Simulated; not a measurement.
This is a relaxation of cell and atoms with a plane-wave code on SnSe2 in the borrowed CaF2 type (No. 225); the level of theory is PBEsol. It starts from a supercell of the PBEsol minimum, slightly strained and with each coordinate displaced at random by about 0.15 Å.

```yaml
crystal:
  lattice:
    - [0.0179398567, 6.7176331201, 6.7364597666]
    - [6.6786193758, 0.0247883815, 6.7296112418]
    - [3.3708097337, 3.3868923435, -0.019105855]
  atoms:
    - { symbol: Sn, position: [0.0456961442, -0.0370297564, -0.0170416866] }
    - { symbol: Se, position: [0.3457060356, 0.3879897473, 0.8096395724] }
    - { symbol: Se, position: [0.1304425114, 0.1412574984, 0.2513582453] }
    - { symbol: Sn, position: [-0.0215957008, 0.5019855795, 0.0202835947] }
    - { symbol: Se, position: [0.3996224266, 0.9199115179, 0.6452322914] }
    - { symbol: Se, position: [0.1489558399, 0.6340790289, 0.2361356747] }
    - { symbol: Sn, position: [0.5079754457, 0.0050323812, -0.0358484042] }
    - { symbol: Se, position: [0.8917432646, 0.3436083082, 0.7781470461] }
    - { symbol: Se, position: [0.6109102749, 0.1391695646, 0.2293394626] }
    - { symbol: Sn, position: [0.5461422625, 0.4656960915, -0.0091533307] }
    - { symbol: Se, position: [0.8460757516, 0.8966759141, 0.7358267973] }
    - { symbol: Se, position: [0.6256410431, 0.6403852727, 0.2798634432] }
kpoints:
  mp_grid: { grid: [4, 4, 4] }
hamiltonian:
  xc: pbesol
scf:
  occupations: { method: fermi_dirac, width: 0.05 }
relax:
  f_tol: 0.01
  cell: {}
  max_steps: 120
```

Of the 22 recorded frames of the trajectory, 13 are shown, each with fractional positions and then forces in eV/Å along x, y and z. The last, and any step after a large change of cell, is solved on a basis re-selected at its cell; pressure is positive in compression.

Step 1: energy 0.0 meV/atom from step 1, largest force component 1.092 eV/Å, pressure +3.00 GPa; a = 9.514 Å, b = 9.481 Å, c = 4.778 Å, α = 60.27°, β = 60.07°, γ = 59.62°
```
Sn 0.0457 0.9630 0.9830     0.622  -0.595   0.450
Se 0.3457 0.3880 0.8096    -0.240   0.230  -0.205
Se 0.1304 0.1413 0.2514    -0.544   0.228  -0.667
Sn 0.9784 0.5020 0.0203     0.098  -0.086   0.334
Se 0.3996 0.9199 0.6452     0.387   0.368  -0.245
Se 0.1490 0.6341 0.2361    -0.552   0.589  -0.234
Sn 0.5080 0.0050 0.9642     0.152  -0.798  -0.073
Se 0.8917 0.3436 0.7781    -0.316   0.286   0.423
Se 0.6109 0.1392 0.2293    -0.270   0.314  -0.057
Sn 0.5461 0.4657 0.9908     1.092  -0.680   0.502
Se 0.8461 0.8967 0.7358    -0.550   0.373   0.553
Se 0.6256 0.6404 0.2799     0.122  -0.230  -0.780
```

Step 2: energy -66.0 meV/atom from step 1, largest force component 0.634 eV/Å, pressure -1.08 GPa; a = 9.612 Å, b = 9.621 Å, c = 4.864 Å, α = 60.52°, β = 60.04°, γ = 59.86°
```
Sn 0.0394 0.9713 0.9795     0.189  -0.151   0.155
Se 0.3483 0.3727 0.8293    -0.116   0.174  -0.481
Se 0.1286 0.1193 0.2600    -0.321   0.131  -0.634
Sn 0.9772 0.5023 0.0217     0.036   0.014   0.094
Se 0.3962 0.9216 0.6602    -0.045   0.152   0.328
Se 0.1630 0.6294 0.2281    -0.305   0.338   0.210
Sn 0.5067 0.0077 0.9577     0.164  -0.160   0.088
Se 0.8999 0.3478 0.7617     0.070  -0.027   0.440
Se 0.6162 0.1485 0.2189     0.179  -0.214   0.446
Sn 0.5363 0.4890 0.9918     0.350  -0.036   0.133
Se 0.8594 0.8923 0.7173    -0.126   0.011  -0.246
Se 0.6060 0.6369 0.2974    -0.075  -0.232  -0.534
```

Step 3: energy -114.3 meV/atom from step 1, largest force component 0.754 eV/Å, pressure -1.54 GPa; a = 9.593 Å, b = 9.647 Å, c = 4.871 Å, α = 60.48°, β = 60.06°, γ = 59.57°
```
Sn 0.0358 0.9763 0.9786    -0.002   0.021   0.000
Se 0.3453 0.3590 0.8524    -0.027   0.067  -0.469
Se 0.1241 0.0990 0.2742    -0.172   0.073  -0.568
Sn 0.9760 0.5024 0.0260     0.054  -0.039   0.119
Se 0.4020 0.9244 0.6579    -0.237   0.130   0.321
Se 0.1769 0.6255 0.2213    -0.206   0.188   0.191
Sn 0.5048 0.0119 0.9546     0.130   0.027   0.106
Se 0.9071 0.3573 0.7444     0.240  -0.151   0.606
Se 0.6212 0.1613 0.2032     0.308  -0.375   0.754
Sn 0.5320 0.5043 0.9896     0.005   0.042   0.001
Se 0.8624 0.8842 0.7161    -0.011   0.036  -0.666
Se 0.5898 0.6330 0.3055    -0.081  -0.020  -0.394
```

Step 4: energy -162.8 meV/atom from step 1, largest force component 0.796 eV/Å, pressure -0.68 GPa; a = 9.556 Å, b = 9.672 Å, c = 4.847 Å, α = 60.36°, β = 60.12°, γ = 58.61°
```
Sn 0.0331 0.9794 0.9806    -0.178   0.024  -0.292
Se 0.3398 0.3460 0.8744     0.293  -0.073  -0.011
Se 0.1169 0.0791 0.2931     0.091   0.100  -0.120
Sn 0.9756 0.5047 0.0270     0.152  -0.162   0.197
Se 0.4128 0.9256 0.6492    -0.372   0.025  -0.027
Se 0.1886 0.6208 0.2150     0.119  -0.268  -0.053
Sn 0.5022 0.0163 0.9530    -0.124   0.336   0.016
Se 0.9147 0.3732 0.7219     0.199  -0.147   0.445
Se 0.6269 0.1784 0.1814     0.095  -0.258   0.580
Sn 0.5285 0.5174 0.9868    -0.549  -0.045  -0.047
Se 0.8607 0.8720 0.7275     0.017   0.117  -0.796
Se 0.5776 0.6259 0.3139     0.257   0.352   0.109
```

Question: Estimate where the relaxation ends.

Answer: The middle of the trajectory is left out here.
Step 5: energy -233.2 meV/atom from step 1, largest force component 0.456 eV/Å, pressure +1.48 GPa; a = 9.570 Å, b = 9.783 Å, c = 4.745 Å, α = 60.36°, β = 60.40°, γ = 55.07°
```
Sn 0.0297 0.9794 0.9854     0.012  -0.123  -0.456
Se 0.3324 0.3472 0.9037     0.209  -0.110   0.216
Se 0.1094 0.0719 0.3083     0.138  -0.029   0.200
Sn 0.9730 0.5122 0.0225     0.088  -0.032   0.030
Se 0.4296 0.9153 0.6366    -0.036   0.096  -0.278
Se 0.1859 0.6229 0.1992     0.321  -0.364   0.142
Sn 0.4996 0.0163 0.9555    -0.092  -0.034  -0.093
Se 0.9204 0.3927 0.7018    -0.057  -0.056   0.137
Se 0.6396 0.1842 0.1484    -0.425   0.415   0.040
Sn 0.5313 0.5149 0.9828    -0.254  -0.007   0.252
Se 0.8536 0.8565 0.7599    -0.043   0.109  -0.174
Se 0.5727 0.6252 0.3198     0.140   0.136  -0.016
```

Step 6: energy -275.0 meV/atom from step 1, largest force component 0.352 eV/Å, pressure +1.81 GPa; a = 9.692 Å, b = 10.035 Å, c = 4.666 Å, α = 60.84°, β = 60.82°, γ = 51.98°
```
Sn 0.0258 0.9828 0.9891    -0.117   0.029  -0.244
Se 0.3310 0.3515 0.9121    -0.049  -0.243   0.119
Se 0.0979 0.0819 0.3105     0.187  -0.063   0.127
Sn 0.9702 0.5159 0.0211     0.130  -0.029  -0.020
Se 0.4356 0.9061 0.6384     0.003   0.045  -0.112
Se 0.1869 0.6316 0.1871     0.255  -0.224   0.108
Sn 0.4890 0.0204 0.9580    -0.009  -0.095  -0.085
Se 0.9295 0.3935 0.6947    -0.207  -0.002   0.039
Se 0.6539 0.1730 0.1349    -0.134   0.352   0.003
Sn 0.5424 0.5023 0.9832    -0.173   0.069   0.137
Se 0.8487 0.8533 0.7711     0.014   0.095  -0.024
Se 0.5664 0.6266 0.3234     0.100   0.066  -0.047
```

Step 16: energy -331.5 meV/atom from step 1, largest force component 0.002 eV/Å, pressure 0.00 GPa; a = 9.647 Å, b = 10.425 Å, c = 4.866 Å, α = 62.19°, β = 59.72°, γ = 46.80°
```
Sn 0.0911 0.9657 0.9465     0.002  -0.002   0.002
Se 0.3215 0.3642 0.8174     0.002  -0.001   0.002
Se 0.0430 0.1179 0.3424    -0.002   0.002   0.002
Sn 0.9218 0.5407 0.0409    -0.002   0.001  -0.002
Se 0.4699 0.8886 0.6449     0.002  -0.002  -0.002
Se 0.1913 0.6423 0.1696    -0.002   0.002  -0.002
Sn 0.4218 0.0408 0.0409    -0.002   0.001  -0.002
Se 0.9699 0.3886 0.6449     0.002  -0.002  -0.002
Se 0.6913 0.1423 0.1698    -0.002   0.002  -0.002
Sn 0.5911 0.4657 0.9464     0.002  -0.001   0.001
Se 0.8216 0.8642 0.8177     0.002  -0.002   0.002
Se 0.5430 0.6179 0.3424    -0.002   0.001   0.002
```

Step 17: energy -333.0 meV/atom from step 1, largest force component 0.003 eV/Å, pressure +0.08 GPa; a = 9.647 Å, b = 10.425 Å, c = 4.866 Å, α = 62.19°, β = 59.72°, γ = 46.80°
```
Sn 0.0911 0.9657 0.9465     0.002  -0.002   0.002
Se 0.3215 0.3642 0.8174     0.002  -0.001   0.000
Se 0.0430 0.1179 0.3424    -0.002   0.002   0.003
Sn 0.9218 0.5407 0.0409    -0.002   0.001  -0.002
Se 0.4699 0.8886 0.6449     0.003  -0.002  -0.002
Se 0.1913 0.6423 0.1696    -0.002   0.002   0.000
Sn 0.4218 0.0408 0.0409    -0.002   0.001  -0.003
Se 0.9699 0.3886 0.6449     0.003  -0.002  -0.002
Se 0.6913 0.1423 0.1698    -0.002   0.002   0.000
Sn 0.5911 0.4657 0.9464     0.002  -0.001   0.002
Se 0.8216 0.8642 0.8177     0.002  -0.002   0.000
Se 0.5430 0.6179 0.3424    -0.003   0.002   0.002
```

Step 18: energy -333.2 meV/atom from step 1, largest force component 0.006 eV/Å, pressure +0.04 GPa; a = 9.679 Å, b = 10.471 Å, c = 4.832 Å, α = 62.52°, β = 60.05°, γ = 46.65°
```
Sn 0.0917 0.9645 0.9471    -0.004   0.004  -0.002
Se 0.3202 0.3641 0.8190     0.000   0.000  -0.003
Se 0.0433 0.1186 0.3414     0.003  -0.003   0.006
Sn 0.9212 0.5420 0.0402     0.004  -0.004   0.002
Se 0.4696 0.8878 0.6459    -0.003   0.003  -0.005
Se 0.1927 0.6423 0.1683     0.000   0.000   0.003
Sn 0.4211 0.0420 0.0402     0.004  -0.004   0.001
Se 0.9696 0.3878 0.6459    -0.002   0.003  -0.006
Se 0.6926 0.1424 0.1683     0.000   0.000   0.003
Sn 0.5918 0.4645 0.9471    -0.004   0.004  -0.001
Se 0.8202 0.8641 0.8190     0.000   0.000  -0.003
Se 0.5433 0.6186 0.3414     0.002  -0.003   0.005
```

Step 19 (rejected): energy -332.8 meV/atom from step 1, largest force component 0.067 eV/Å, pressure -0.07 GPa; a = 9.725 Å, b = 10.539 Å, c = 4.767 Å, α = 63.11°, β = 60.64°, γ = 46.69°
```
Sn 0.0958 0.9601 0.9477     0.037  -0.037   0.039
Se 0.3152 0.3652 0.8221    -0.013   0.015   0.066
Se 0.0422 0.1215 0.3398    -0.048   0.048  -0.029
Sn 0.9175 0.5459 0.0401    -0.026   0.026  -0.033
Se 0.4710 0.8849 0.6475     0.045  -0.044   0.024
Se 0.1973 0.6413 0.1642     0.009  -0.007  -0.056
Sn 0.4175 0.0461 0.0398    -0.029   0.028  -0.033
Se 0.9708 0.3845 0.6482     0.046  -0.054   0.035
Se 0.6978 0.1416 0.1642     0.013  -0.012  -0.067
Sn 0.5949 0.4609 0.9471     0.015  -0.014   0.024
Se 0.8155 0.8649 0.8239    -0.008   0.004   0.060
Se 0.5419 0.6219 0.3392    -0.041   0.047  -0.029
```

Step 20: energy -333.2 meV/atom from step 1, largest force component 0.027 eV/Å, pressure -0.04 GPa; a = 9.701 Å, b = 10.505 Å, c = 4.807 Å, α = 62.77°, β = 60.30°, γ = 46.58°
```
Sn 0.0922 0.9634 0.9476     0.007  -0.007  -0.005
Se 0.3199 0.3642 0.8194     0.015  -0.016  -0.025
Se 0.0439 0.1193 0.3401     0.013  -0.011  -0.017
Sn 0.9206 0.5433 0.0394    -0.012   0.011   0.001
Se 0.4691 0.8871 0.6471    -0.007   0.006   0.016
Se 0.1931 0.6425 0.1678    -0.013   0.013   0.015
Sn 0.4206 0.0433 0.0395    -0.013   0.013   0.003
Se 0.9689 0.3874 0.6469    -0.013   0.016   0.014
Se 0.6929 0.1422 0.1683    -0.017   0.016   0.027
Sn 0.5925 0.4629 0.9481     0.018  -0.018   0.003
Se 0.8198 0.8641 0.8192     0.014  -0.014  -0.018
Se 0.5438 0.6191 0.3405     0.006  -0.009  -0.014
```

Step 21: energy -333.3 meV/atom from step 1, largest force component 0.002 eV/Å, pressure 0.00 GPa; a = 9.706 Å, b = 10.508 Å, c = 4.797 Å, α = 62.84°, β = 60.38°, γ = 46.61°
```
Sn 0.0926 0.9629 0.9478     0.001  -0.001   0.001
Se 0.3188 0.3644 0.8202     0.001  -0.001   0.001
Se 0.0434 0.1196 0.3403     0.000   0.000  -0.002
Sn 0.9203 0.5435 0.0395     0.000   0.000  -0.001
Se 0.4695 0.8868 0.6470     0.000   0.000   0.001
Se 0.1941 0.6421 0.1671    -0.001   0.001  -0.001
Sn 0.4203 0.0435 0.0395    -0.001   0.001  -0.001
Se 0.9695 0.3868 0.6470     0.000   0.000   0.002
Se 0.6941 0.1421 0.1671    -0.001   0.001  -0.001
Sn 0.5926 0.4630 0.9478     0.000   0.000   0.001
Se 0.8188 0.8643 0.8202     0.001  -0.001   0.001
Se 0.5434 0.6196 0.3403     0.000  -0.001  -0.002
```

Step 22: energy -333.3 meV/atom from step 1, largest force component 0.002 eV/Å, pressure 0.00 GPa; a = 9.706 Å, b = 10.508 Å, c = 4.797 Å, α = 62.84°, β = 60.38°, γ = 46.61°
```
Sn 0.0926 0.9629 0.9478     0.001  -0.001   0.001
Se 0.3188 0.3644 0.8202     0.001  -0.001   0.001
Se 0.0434 0.1196 0.3403     0.000   0.000  -0.002
Sn 0.9203 0.5435 0.0395     0.000   0.000  -0.001
Se 0.4695 0.8868 0.6470     0.000   0.000   0.001
Se 0.1941 0.6421 0.1671    -0.001   0.001  -0.001
Sn 0.4203 0.0435 0.0395    -0.001   0.001  -0.001
Se 0.9695 0.3868 0.6470     0.000   0.000   0.002
Se 0.6941 0.1421 0.1671    -0.001   0.001  -0.001
Sn 0.5926 0.4630 0.9478     0.000   0.000   0.001
Se 0.8188 0.8643 0.8202     0.001  -0.001   0.001
Se 0.5434 0.6196 0.3403     0.000  -0.001  -0.001
```

In 20 steps the volume changed by -0.3 %; between the first SCF and the last, each on a basis chosen for its cell, the energy fell by 333 meV an atom. At the end: it is monoclinic, P2_1/m (No. 11); conventional cell a = 4.015 Å, b = 4.797 Å, c = 7.949 Å, β = 97.3°, 25.31 Å³ an atom. Sn is surrounded by 5 Se at 2.58–2.81 Å; Se is surrounded by 2 Sn at 2.58–2.72 Å; Se is surrounded by 3 Sn at 2.71–2.81 Å.

It took 5.4 min on 1 × NVIDIA H100 80GB HBM3 with 2 threads of AMD EPYC 7R13 Processor (Zen 3) (shared host), load about 0.8 per core; peak host memory 1.3 GiB.

All values are calculated for a non-magnetic cell, which may be hypothetical.

Where bands overlap the cell is a metal at that level, and these k meshes limit energies, forces and stress. Overlaps of a few tenths of an eV in semilocal functionals can be an artefact that a hybrid or GW lifts.
